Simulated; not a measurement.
## Trial structures of Ge₄S: starts and ends

The calculation used DFT PBE, scalar-relativistic, plane waves, PAW. All cells share a 420 eV cutoff and Γ-centred k meshes spaced about 0.3 Å⁻¹ or finer (0.25 for metals, 2π included). No spin polarisation in the final relaxations.

Each guess was relaxed in cell and atoms at zero pressure, within the symmetry of its start. These are static total energies at zero pressure. Coordination counts Ge atoms around S (those within 1.25 times the shortest such distance or 1.15 times the sum of covalent radii, 1.27 where that leaves under three; the shortest distance is added where it exceeds 1.18 times the sum of covalent radii).

| guess | made from | start group | V start (Å³/atom) | end group | V end (Å³/atom) | coordination at the end | gap on mesh (eV) | E over the lowest end (meV/atom) |
| --- | --- | --- | --- | --- | --- | --- | --- | --- |
| 1 | AgPt4 type | R-3m | 18.6 | R-3m | 20.0 | S 6 from 2.7 Å | 0 | 156 |
| 2 | a cell proposed by chemical analogy | R-3m | 23.1 | R-3m | 25.6 | S 2 | 0 | 133 |
| 3 | a cell proposed by chemical analogy | Pmma | 22.8 | Pmma | 25.4 | S 2 | 0 | 0 |
| 4 | a cell proposed by chemical analogy | P-6m2 | 23.2 | ? | ? | ? | ? | ? |

Guess 4 as it starts:

```cif
data_structure
_symmetry_space_group_name_H-M 'P-6m2'
_symmetry_Int_Tables_number 187
_cell_length_a 3.9800
_cell_length_b 3.9800
_cell_length_c 8.4500
_cell_angle_alpha 90.000
_cell_angle_beta 90.000
_cell_angle_gamma 120.000
_cell_volume 115.92
loop_
_atom_site_label
_atom_site_type_symbol
_atom_site_symmetry_multiplicity
_atom_site_Wyckoff_symbol
_atom_site_fract_x
_atom_site_fract_y
_atom_site_fract_z
_atom_site_occupancy
Ge1 Ge 2 g 0.00000 0.00000 0.73960 1
Ge2 Ge 2 h 0.33333 0.66667 0.35500 1
S1 S 1 a 0.00000 0.00000 0.00000 1
```

**Question.** Fill in the missing row: what does this guess relax into, and where does it rank?

**Answer.** It ends in space group P-6m2 (No. 187), with a = 4.145 Å, c = 8.562 Å, 25.5 Å³/atom and no gap; its coordination is S 2. It lies 152 meV/atom over the lowest end, above guess 2 and within the noise of guess 1. Counting Ge atoms around S, this end and the lowest (guess 3) both have S 2. This end and the lowest (guess 3) both hold Ge–Ge nets.

```yaml
crystal:
  lattice:
    - [4.14498, 0.00000, 0.00000]
    - [-2.07249, 3.58966, 0.00000]
    - [0.00000, 0.00000, 8.56192]
  atoms:
    - { symbol: Ge, position: [0.00000, 0.00000, 0.73933] }
    - { symbol: Ge, position: [0.00000, 0.00000, 0.26067] }
    - { symbol: Ge, position: [0.33333, 0.66667, 0.35260] }
    - { symbol: Ge, position: [0.33333, 0.66667, 0.64740] }
    - { symbol: S, position: [0.00000, 0.00000, 0.00000] }
```

Formation energies are uncorrected and refer to the elements' standard structures at the same level.

**Question.** Is the lowest end bound against the elements?

**Answer.** Yes: its formation energy is −0.03 eV/atom. A negative formation energy is needed for stability but isn't enough: competing phases decide.

For metals, differences of a few meV/atom aren't resolved. No dispersion correction is applied, so the spacing and binding between layers, chains or molecules are poorly described (Pmma), and this can change margins and order among such cells. The reference form of S is held partly by dispersion forces, which this level lacks. Cells relaxed within their symmetry can be saddle points. A lower structure may well exist outside this small set. Some types were kept out of the candidates beforehand, so the set may lack a known form.

Twofold sulfur alone doesn't make a favourable structure: guesses 3 and 4 share it, yet lie 152 meV/atom apart. In guess 4 the symmetry forces a straight Ge–S–Ge bridge, whereas divalent sulfur with its lone pairs normally prefers a bent one. The orthorhombic cell can accommodate such a bend, which probably accounts for much of its advantage, though strain in the germanium nets may contribute. Guess 1 is denser but gains nothing from it, as its sixfold sulfur has only long, weak contacts and close packing suits covalent germanium poorly.

The missing gap in guess 4 is surprising, because each germanium completes a distorted tetrahedron of bonds and the valence count is satisfied. PBE also closes the gap of elemental germanium, so this result doesn't establish a true metal. The slight binding of the lowest end against the elements is little support for a new compound, since GeS is a well-known, strongly bound phase and separation into Ge and GeS is the likely outcome.

Time and hardware: 8 of the runs behind this (inputs of 5 to 10 atoms; 1 unconverged or failed) lasted 11 s to 3.5 min of wall time each (median 62 s), on one thread of Intel Xeon 6975P-C (Granite Rapids). Launch command: `dft run input.yaml --threads 1 --pin off --max-ram 2560MiB --backend cpu --events-out ev --progress --plain --runs-dir out`. The hosts were shared with other jobs. The program was a development build.
